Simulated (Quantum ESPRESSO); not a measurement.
## TiSe in Quantum ESPRESSO: the effect of magnetic state

TiSe:

```
Ti Se
1.0
     0.00000    3.10300    3.10300
     3.10300    0.00000    3.10300
     3.10300    3.10300    0.00000
Ti Se
1 1
Cartesian
  0.0000 0.0000 0.0000
  1.5515 1.5515 1.5515
```

The cell comes from a database or a generator and needn't be the stable form of this composition.

Alike in all runs:

| Property | Result |
| --- | --- |
| Program | Quantum ESPRESSO 7.5 |
| Task | single point |
| Functional | PBE |
| Potentials or basis | SSSP 1.3 efficiency PBE |
| Cutoff | 748 eV |
| Density cutoff | 5987 eV |
| k mesh | 5 × 5 × 5 |
| Occupations | gaussian, width 0.05 eV |
| Hubbard terms | Ti d U = 7 eV |

```csv
magnetic state,spin,starting moments,fixed moment,pressure (GPa)
nm,no spin polarisation,-,-,-6.2
nm_spin,"collinear spin, zero start","[0.0, 0.0] μB",0 μB,-6.2
fm,"collinear spin, ferromagnetic start","[2.0, 0.0] μB",-,?
```

**Question.** What does the run with magnetic state fm give?

**Answer.** Pressure -4.1 GPa.

Caveats: U without spin polarisation on a metal has little footing (some runs); the total moment is fixed, so each spin has its own Fermi level (some runs).

Timing: 3 timed runs behind this (PBE+U single point; inputs of 2 atoms) took 11 to 20 s of wall time each, on 2 MPI ranks of Arm Neoverse V2. Launch command: `OMP_NUM_THREADS=1 mpirun -n 2 pw.x -nk 2 -in pw.in > pw.out`. The hosts were shared with other jobs, which can slow a run.
